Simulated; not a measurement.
# GaP (F-43m): how far a G0W0 gap depends on its settings

Aim: test how the G0W0 gap of GaP built on the zincblende prototype moves with the number of bands, the screening cutoff and the other choices.

Code: an electronic-structure code. G0W0, plane waves. Computed at 0 K without zero-point motion; spin polarisation is off.

## 1. Starting point

The cell was relaxed beforehand with r2SCAN.

Space group F-43m (No. 216), cubic; a = 5.451 Å in the conventional setting, 20.24 Å³ an atom. Around Ga lie 4 P at 2.36 Å; around P lie 4 Ga at 2.36 Å.

As a file:

```cif
data_structure
_symmetry_space_group_name_H-M 'F-43m'
_symmetry_Int_Tables_number 216
_cell_length_a 5.4508
_cell_length_b 5.4508
_cell_length_c 5.4508
_cell_angle_alpha 90.000
_cell_angle_beta 90.000
_cell_angle_gamma 90.000
_cell_volume 161.95
loop_
_atom_site_label
_atom_site_type_symbol
_atom_site_symmetry_multiplicity
_atom_site_Wyckoff_symbol
_atom_site_fract_x
_atom_site_fract_y
_atom_site_fract_z
_atom_site_occupancy
Ga1 Ga 4 a 0.00000 0.00000 0.00000 1
P1 P 4 d 0.25000 0.25000 0.75000 1
```

## 2. From LDA, 60 empty bands, 80 eV

Input file input.yaml:

```yaml
crystal:
  lattice:
    - [0.0, 2.7253992957, 2.7253992957]
    - [2.7253992957, 0.0, 2.7253992957]
    - [2.7253992957, 2.7253992957, 0.0]
  atoms:
    - { symbol: Ga, position: [0.0, 0.0, 0.0] }
    - { symbol: P, position: [0.25, 0.25, 0.25] }
kpoints:
  mp_grid: { grid: [4, 4, 4] }
hamiltonian:
  xc: lda
scf:
  occupations: { method: fixed }
gw:
  n_empty_bands: 60
  ecut_chi: 80
  qp_bands: [v1, c1]
  qp_kpoints: band_edges
  screening: { model: godby_needs }
```

Run with:

```console
$ dft run input.yaml --threads 4 --pin off --max-ram 3686MiB --backend cpu --events-out ev --progress --plain --runs-dir out
```

What it wrote, shortened:

```text
Warning: RAYON_NUM_THREADS=4 ignored (pool sized by the plan → 4); use --threads N
[...]
Pseudopotentials: kind: paw
Pseudopotential: Ga, paw, valence charge 13, recommended cutoff 420 eV (normal), Ga.paw
Pseudopotential: P, paw, valence charge 5, recommended cutoff 420 eV (normal), P.paw
Functional definition: SPW92
[...]
Crystal: 2 atoms, lattice volume = 40.487 Å³
Basis set: ecut = 420 eV, 749 PW (Γ)
Bands: 13, of which v1, the nominal top of the filled ones, is band 9 counted from 1 (8 counted from 0)
Symmetry: 24 space group operations
Space group: F-43m (ITA 216), of the structure as read, at distance tolerance 3.4e-5 Å
k-points: 8 of 64 (time reversal used)
[...]
SCF iter   1: F=—  HF=-4433.605548 eV  |F-HF|=—  |Δ(HF+E_count)|=         —  Δρ=4.42e-3  dr2=6.47e-3  ethr=1.77e-3  ⟨swp⟩=5.0  Hψ=551  notcnv=0  defer=12
[...]
SCF iter   6: F=-4433.602187 eV  HF=-4433.602187 eV  |F-HF|=1.83e-9  |Δ(HF+E_count)|=   1.51e-9  Δρ=3.69e-6  dr2=3.47e-9  ethr=5.56e-10  ⟨swp⟩=5.6  Hψ=489  notcnv=0
[...]
NSCF: frozen V_eff on 8 k-points
G₀W₀ screening: q 1/8
G₀W₀ screening: q 2/8 (q-point 5)
G₀W₀ screening: q 3/8 (q-point 6)
G₀W₀ screening: q 4/8 (q-point 2)
G₀W₀ screening: q 5/8 (q-point 4)
G₀W₀ screening: q 6/8 (q-point 8)
G₀W₀ screening: q 7/8 (q-point 3)
G₀W₀ screening: q 8/8 (q-point 7)
G₀W₀ self-energy: k 1/4
G₀W₀ self-energy: k 2/4
G₀W₀ self-energy: k 3/4
G₀W₀ self-energy: k 4/4
G₀W₀ self-energy: k 5/5
NSCF: frozen V_eff on 1 k-points
[...]
  gw.qp_kpoints: band_edges: 5 of 8 stored k-points solved, in 2 passes; an edge of the gap read off the rows below is read off those points alone
    valence top: of the k-points left out ik 5 came nearest to being solved in a further pass, in band 9 (counted from 1, as in the quasiparticle table): it holds the edge there only if its correction is more favourable than any solved in that band by at least 1.224 eV; those differ by 0.140 eV
    conduction bottom: of the k-points left out ik 4 came nearest to being solved in a further pass, in band 10 (counted from 1, as in the quasiparticle table): it holds the edge there only if its correction is more favourable than any solved in that band by at least 0.828 eV; those [...]
    ik  band        ε_KS         Σx   Σc(E_QP)       V_xc       Z   E_QP_lin       E_QP  E_QP is
     0     9      6.8871   -17.3625     1.6093   -15.5959  0.7775     6.7298     6.7300  root
     0    10      8.4790   -10.6186    -4.2331   -15.7328  0.7862     9.3654     9.3600  root
     1     9      6.2103   -16.8509     1.7455   -14.9268  0.7758     6.0315     6.0318  root
     1    10      8.8486    -9.0609    -4.1586   -13.9256  0.7906     9.5585     9.5547  root
     2     9      5.7504   -16.7507     1.9293   -14.6173  0.7736     5.5459     5.5463  root
     2    10      8.3603    -9.2251    -4.0134   -13.9095  0.7926     9.0342     9.0313  root
     3     9      5.1727   -16.2823     2.0131   -14.0309  0.7736     4.9336     4.9343  root
     3    10      8.8926    -7.4202    -4.0222   -11.9298  0.7911     9.3785     9.3800  root
     6     9      4.1643   -16.0966     2.4051   -13.3948  0.7675     3.8669     3.8676  root
     6    10      8.3451    -6.8058    -3.8802   -10.9792  0.8030     8.6388     8.6382  root
```

Wall time 3.8 s (4 threads of Arm Neoverse N1, shared host); peak memory 0.32 GiB.

On its 4×4×4 mesh the gap goes from 1.46 eV (LDA) to 1.91 eV, a shift of +0.45 eV, with 60 empty bands and a screening cutoff of 80 eV. The renormalisation factors Z of the two edge bands lie between 0.77 and 0.80.

## 3. From PBE, 30 empty bands, 10 eV

Changes to input.yaml since step 2:

```diff
@@ -11,3 +11,3 @@
 hamiltonian:
-  xc: lda
+  xc: pbe
 scf:
@@ -15,6 +15,6 @@
 gw:
-  n_empty_bands: 60
-  ecut_chi: 80
+  n_empty_bands: 30
+  ecut_chi: 10
   qp_bands: [v1, c1]
   qp_kpoints: band_edges
-  screening: { model: godby_needs }
+  screening: { model: contour_deformation }
```

Run with:

```console
$ dft run input.yaml --threads 4 --pin off --max-ram 3686MiB --backend cpu --events-out ev --progress --plain --runs-dir out
```

What it wrote, shortened:

```text
Warning: RAYON_NUM_THREADS=4 ignored (pool sized by the plan → 4); use --threads N
[...]
Pseudopotentials: kind: paw
Pseudopotential: Ga, paw, valence charge 13, recommended cutoff 420 eV (normal), Ga.paw
Pseudopotential: P, paw, valence charge 5, recommended cutoff 420 eV (normal), P.paw
Functional definition: PBE
[...]
Crystal: 2 atoms, lattice volume = 40.487 Å³
Basis set: ecut = 420 eV, 749 PW (Γ)
Bands: 13, of which v1, the nominal top of the filled ones, is band 9 counted from 1 (8 counted from 0)
Symmetry: 24 space group operations
Space group: F-43m (ITA 216), of the structure as read, at distance tolerance 3.4e-5 Å
k-points: 8 of 64 (time reversal used)
[...]
SCF iter   1: F=—  HF=-4539.409128 eV  |F-HF|=—  |Δ(HF+E_count)|=         —  Δρ=1.83e-3  dr2=8.23e-4  ethr=1.77e-3  ⟨swp⟩=5.0  Hψ=552  notcnv=0  defer=12
[...]
    ik  band        ε_KS         Σx   Σc(E_QP)       V_xc       Z   E_QP_lin       E_QP  E_QP is
     0     9      7.1296   -17.3999     2.2463   -15.3962  0.8110     7.3715     7.3721  root
     0    10      8.9474   -10.4874    -3.5004   -15.2508  0.8127    10.2365    10.2105  root
     1     9      6.4626   -16.8938     2.3767   -14.7175  0.8062     6.6625     6.6630  root
     1    10      9.2679    -8.9946    -3.4305   -13.5191  0.8107    10.3805    10.3618  root
     2     9      6.0052   -16.7856     2.5547   -14.3980  0.8021     6.1719     6.1723  root
     2    10      8.7847    -9.1515    -3.3296   -13.4938  0.8132     9.8117     9.7973  root
     3     9      5.4377   -16.3255     2.6254   -13.8086  0.7962     5.5461     5.5463  root
     3    10      9.2863    -7.4159    -3.3600   -11.5854  0.8104    10.1049    10.0959  root
     6     9      4.4343   -16.1283     3.0098   -13.1576  0.7817     4.4734     4.4734  root
     6    10      8.7588    -6.7638    -3.3471   -10.5704  0.8131     9.2209     9.2183  root
```

Run time: 2.2 s. Hardware: 4 threads of Arm Neoverse N1, shared host; peak memory 0.29 GiB.

The run ends with 1.85 eV on its mesh, which is not to be quoted. The screening cutoff is far too low to describe local fields.

## 4. From PBE, 25 empty bands, 100 eV

Changes to input.yaml since step 3:

```diff
@@ -15,4 +15,4 @@
 gw:
-  n_empty_bands: 30
-  ecut_chi: 10
+  n_empty_bands: 25
+  ecut_chi: 100
   qp_bands: [v1, c1]
```

Run with:

```console
$ dft run input.yaml --threads 4 --pin off --max-ram 3686MiB --backend cpu --events-out ev --progress --plain --runs-dir out
```

What it wrote:

```text
Warning: RAYON_NUM_THREADS=4 ignored (pool sized by the plan → 4); use --threads N
Engine: dft, aarch64-unknown-linux-gnu
Pseudopotentials: kind: paw
Pseudopotential: Ga, paw, valence charge 13, recommended cutoff 420 eV (normal), Ga.paw
Pseudopotential: P, paw, valence charge 5, recommended cutoff 420 eV (normal), P.paw
Functional definition: PBE
  parameter kappa = 0.804
  parameter beta = 0.06672455060314922
  exchange = pbe_x(kappa = kappa, mu = beta*pi^2/3)
  correlation = pbe_c(beta = beta)
Crystal: 2 atoms, lattice volume = 40.487 Å³
Basis set: ecut = 420 eV, 749 PW (Γ)
Bands: 13, of which v1, the nominal top of the filled ones, is band 9 counted from 1 (8 counted from 0)
Symmetry: 24 space group operations
Space group: F-43m (ITA 216), of the structure as read, at distance tolerance 3.4e-5 Å
k-points: 8 of 64 (time reversal used)
Non-local potential: Ga, projectors of the file, l = 0: 2, l = 1: 2, l = 2: 3, l = 3: 1
Non-local potential: P, projectors of the file, l = 0: 2, l = 1: 2, l = 2: 2
PAW form: soft (Blöchl's): semilocal exchange-correlation on the pseudo side does not see the compensation charge
PAW one-centre angular grid: Ga, 590 points (default); XC on 64 Gauss nodes
PAW one-centre angular grid: P, 110 points (default); XC on 64 Gauss nodes
Initial density: superposition of atomic densities (neutral atoms: chi_scale 0, normalization atom), corrected by the library's trained network
Initial wavefunctions: pseudopotential atomic-orbital guess
Functional: x = pbe(κ = 0.804, μ = 0.2195149727645171), c = pbe(β = 0.06672455060314922)
SCF iter   1: F=—  HF=-4539.409128 eV  |F-HF|=—  |Δ(HF+E_count)|=         —  Δρ=1.83e-3  dr2=8.23e-4  ethr=1.77e-3  ⟨swp⟩=5.0  Hψ=552  notcnv=0  defer=12
preconditioner: auto → none  [insulator: Δε(μ)=1.644 eV  Ē_g=15.444 eV  n_scr=14 (ndim 8)  ℏωp=24.8 eV  f_vac=0.011  ε∞_Penn≈3.6]
SCF iter   2: F=—  HF=-4539.408256 eV  |F-HF|=—  |Δ(HF+E_count)|=   8.72e-4  Δρ=8.43e-4  dr2=1.66e-4  ethr=4.57e-6  ⟨swp⟩=2.8  Hψ=275  notcnv=0  defer=12
SCF iter   3: F=—  HF=-4539.408161 eV  |F-HF|=—  |Δ(HF+E_count)|=   9.55e-5  Δρ=3.05e-4  dr2=1.91e-5  ethr=9.20e-7  ⟨swp⟩=2.0  Hψ=192  notcnv=0  defer=12
SCF iter   4: F=—  HF=-4539.408177 eV  |F-HF|=—  |Δ(HF+E_count)|=   1.59e-5  Δρ=1.28e-4  dr2=3.40e-6  ethr=1.06e-7  ⟨swp⟩=2.5  Hψ=137  notcnv=0  defer=8
SCF iter   5: F=—  HF=-4539.408182 eV  |F-HF|=—  |Δ(HF+E_count)|=   5.77e-6  Δρ=2.98e-5  dr2=1.96e-7  ethr=1.89e-8  ⟨swp⟩=2.9  Hψ=175  notcnv=0  defer=9
SCF iter   6: F=-4539.408182 eV  HF=-4539.408182 eV  |F-HF|=4.43e-9  |Δ(HF+E_count)|=   8.71e-8  Δρ=9.98e-6  dr2=1.94e-8  ethr=5.56e-10  ⟨swp⟩=6.4  Hψ=528  notcnv=0
SCF 1 converged in 6 iterations: F = -4539.408182 eV  dr2 = 1.94e-8
NSCF: frozen V_eff on 8 k-points
G₀W₀ screening: q 1/8
G₀W₀ screening: q 2/8 (q-point 5)
G₀W₀ screening: q 3/8 (q-point 6)
G₀W₀ screening: q 4/8 (q-point 2)
G₀W₀ screening: q 5/8 (q-point 4)
G₀W₀ screening: q 6/8 (q-point 8)
G₀W₀ screening: q 7/8 (q-point 3)
G₀W₀ screening: q 8/8 (q-point 7)
G₀W₀ self-energy: k 1/4
G₀W₀ self-energy: k 2/4
G₀W₀ self-energy: k 3/4
G₀W₀ self-energy: k 4/4
G₀W₀ screening: q 1/8
G₀W₀ screening: q 2/8 (q-point 5)
G₀W₀ screening: q 3/8 (q-point 6)
G₀W₀ screening: q 4/8 (q-point 2)
G₀W₀ screening: q 5/8 (q-point 4)
G₀W₀ screening: q 6/8 (q-point 8)
G₀W₀ screening: q 7/8 (q-point 3)
G₀W₀ screening: q 8/8 (q-point 7)
G₀W₀ self-energy: k 5/5
NSCF: frozen V_eff on 1 k-points
SCF converged after 6 iterations
Free energy (F): -4539.408182 eV
Harris-Foulkes:  -4539.408182 eV  (|F-HF|=4.43e-9)
Internal energy: -4539.408182 eV  (E = F + TS)
E sigma→0 (E₀):  -4539.408182 eV
Fermi energy:    7.129550 eV
--- Per-component energies (eV) ---
  E_band       = -57.851061
  E_kinetic    = 186.773521
  E_local      = -2201.287320  (includes V_loc(G=0)·N_el)
  E_nonlocal   = 459.085304
  E_hartree    = 1018.140646
  E_xc         = -130.810583
  E_vxc        = -119.082178  (∫ρ·V_xc dr)
  E_paw        = -2558.736608  (= ΣΔE_a)
  E_vpaw       = -419.614545  (= ΣTr[D̂ρ^β])
  E_aug_tail   = -0.000104  (compensation charges beyond the density's cutoff)
  E_ewald      = -1312.573038
  E_smearing   = -0.000000  (= −TS)
  E_closure    = 0.000000  (closes the sum)
  Σ components = -4539.408182   (vs F -4539.408182, Δ=0.00e0)
--- Band table (eV; the first three rows and the last of 8) ---
  k-point 0: bands = ["-7.4491", "-7.4491", "-7.4491", "-7.3509", "-7.3509", "-5.3699", "7.1296", "7.1296", "7.1296", "8.9474", "10.9843", "10.9843", "10.9843"]
  k-point 1: bands = ["-7.4923", "-7.4344", "-7.4344", "-7.3496", "-7.3496", "-4.5935", "3.2423", "6.4626", "6.4626", "9.2679", "11.8417", "11.8417", "13.4703"]
  k-point 2: bands = ["-7.5296", "-7.4245", "-7.4245", "-7.3433", "-7.3433", "-3.2987", "0.4767", "6.0052", "6.0052", "8.7847", "11.8156", "11.8156", "15.3952"]
  k-point 7: bands = ["-7.5462", "-7.4106", "-7.3896", "-7.3658", "-7.3421", "-2.3003", "0.5567", "3.5421", "3.6935", "11.8169", "11.9787", "13.2037", "13.2565"]
--- G₀W₀: contour deformation, 6 samples at zero and on the imaginary axis and 2 off it, 64 q-points, 25 empty bands' worth ---
  eigenvalues of the whole cell's RPA ε∞ on this k-mesh (on a slab, of 1 + 4πα/V) = 18.0165, 18.0165, 18.0165; static W/v taken at q = 0 is 0.055505
  bands read: the sum over 34 bands ends inside a degenerate multiplet in 2 slots, whose members it reads at an even weight; the widest, k=2: bands 34 to 35 (counted from 1) at 1/2 each
  gw.qp_kpoints: band_edges: 5 of 8 stored k-points solved, in 2 passes; an edge of the gap read off the rows below is read off those points alone
    valence top: of the k-points left out ik 5 came nearest to being solved in a further pass, in band 9 (counted from 1, as in the quasiparticle table): it holds the edge there only if its correction is more favourable than any solved in that band by at least 1.209 eV; those differ by 0.157 eV
    conduction bottom: of the k-points left out ik 4 came nearest to being solved in a further pass, in band 10 (counted from 1, as in the quasiparticle table): it holds the edge there only if its correction is more favourable than any solved in that band by at least 0.810 eV; those differ by 0.605 eV
    ik  band        ε_KS         Σx   Σc(E_QP)       V_xc       Z   E_QP_lin       E_QP  E_QP is
     0     9      7.1296   -17.3999     1.9455   -15.3962  0.7668     7.0713     7.0713  root
     0    10      8.9474   -10.4874    -3.8899   -15.2508  0.7769     9.8318     9.8209  root
     1     9      6.4626   -16.8938     2.0866   -14.7175  0.7638     6.3728     6.3730  root
     1    10      9.2679    -8.9946    -3.7765   -13.5191  0.7797    10.0238    10.0159  root
     2     9      6.0052   -16.7856     2.2690   -14.3980  0.7602     5.8864     5.8867  root
     2    10      8.7847    -9.1515    -3.6369   -13.4938  0.7826     9.4965     9.4901  root
     3     9      5.4377   -16.3255     2.3574   -13.8086  0.7561     5.2778     5.2782  root
     3    10      9.2863    -7.4159    -3.6296   -11.5854  0.7854     9.8301     9.8262  root
     6     9      4.4343   -16.1283     2.7557   -13.1576  0.7430     4.2189     4.2193  root
     6    10      8.7588    -6.7638    -3.5385   -10.5704  0.7927     9.0278     9.0269  root
```

Wall time 2.9 s (4 threads of Arm Neoverse N1, shared host); peak memory 0.28 GiB.

With 25 empty bands and 100 eV for the screening, the 4×4×4 mesh shows 1.63 eV for PBE and 1.96 eV for the quasiparticles (+0.33 eV). The renormalisation factors Z of the two edge bands lie between 0.74 and 0.79.

(Continued in part 2 of 2.)
